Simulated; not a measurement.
# O-17 NMR of the central transition in LuVO₄

Cell: a structure deposited in the COD (listed for 973 K), its atoms then relaxed with PBE in this cell.

```cif
data_LuVO4
_symmetry_space_group_name_H-M 'I4_1/amd:1'
_symmetry_Int_Tables_number 141
_cell_length_a 7.0395
_cell_length_b 7.0395
_cell_length_c 6.2796
_cell_angle_alpha 90.000
_cell_angle_beta 90.000
_cell_angle_gamma 90.000
loop_
_atom_site_label
_atom_site_type_symbol
_atom_site_symmetry_multiplicity
_atom_site_Wyckoff_symbol
_atom_site_fract_x
_atom_site_fract_y
_atom_site_fract_z
Lu Lu 4 a 0.0000 0.5000 0.2500
V V 4 b 0.0000 0.0000 0.5000
O O 16 h 0.0000 0.1874 0.3253
```

One atom of each set is listed; the run and its k-mesh use a cell of 12 atoms with edges of 5.89, 5.89, 5.89 Å.

Computed with an electronic-structure code: DFT, r2SCAN, plane waves and PAW, scalar-relativistic, 500 eV cutoff, Γ-centred 5×5×5 k-points, Fermi–Dirac smearing 0.02 eV.

O-17 has I = 5/2 and Q = -25.58 mb (Pyykkö 2018); at 16.4 T its Larmor frequency is ν₀ = 94.7 MHz. Only the quadrupole interaction is simulated: positions count from each site's isotropic chemical shift, and J coupling is left out, as are shift anisotropy and dipolar coupling, which fast spinning averages.

Q: Simulate the second-order pattern (fast magic-angle spinning, Gaussian broadening 0.01 kHz) of site O (1 V at 1.72 Å; also 2 Lu at 2.25–2.43 Å).

A: The calculation gives C_Q = -1.33 MHz and η = 0.87, so ν_Q = 0.200 MHz and the centre of gravity lies at -1.49 ppm (-0.141 kHz).

offset (kHz), height and a bar:
```
  -0.3332          0 
  -0.3180          4 #
  -0.3027         12 ####
  -0.2875         19 ######
  -0.2723         20 ######
  -0.2571         22 ######
  -0.2419         23 #######
  -0.2266         25 ########
  -0.2114         28 ########
  -0.1962         31 #########
  -0.1810         48 ###############
  -0.1657         98 #############################
  -0.1505        100 ##############################
  -0.1353         88 ##########################
  -0.1201         62 ###################
  -0.1049         52 ###############
  -0.0896         45 #############
  -0.0744         40 ############
  -0.0592         37 ###########
  -0.0440         34 ##########
  -0.0287         32 #########
  -0.0135         29 #########
   0.0017         10 ###
   0.0169          0
```

At this cell the principal stresses reach 5 GPa in size with r2SCAN, which can matter for small gradients. The largest force is 0.3 eV/Å, so the atoms aren't at the calculated equilibrium and relaxing them would move these values.

Run time: a run of the calculation behind this (12 atoms in its input) needed 22 s (wall time) on one thread of Intel Xeon 6975P-C (Granite Rapids), with a peak memory of 0.98 GiB. Command: `dft run input.yaml --threads 1 --pin off --max-ram 2560MiB --backend cpu --events-out ev --progress --plain --runs-dir out`. The host was shared with other jobs. The program was a development build.
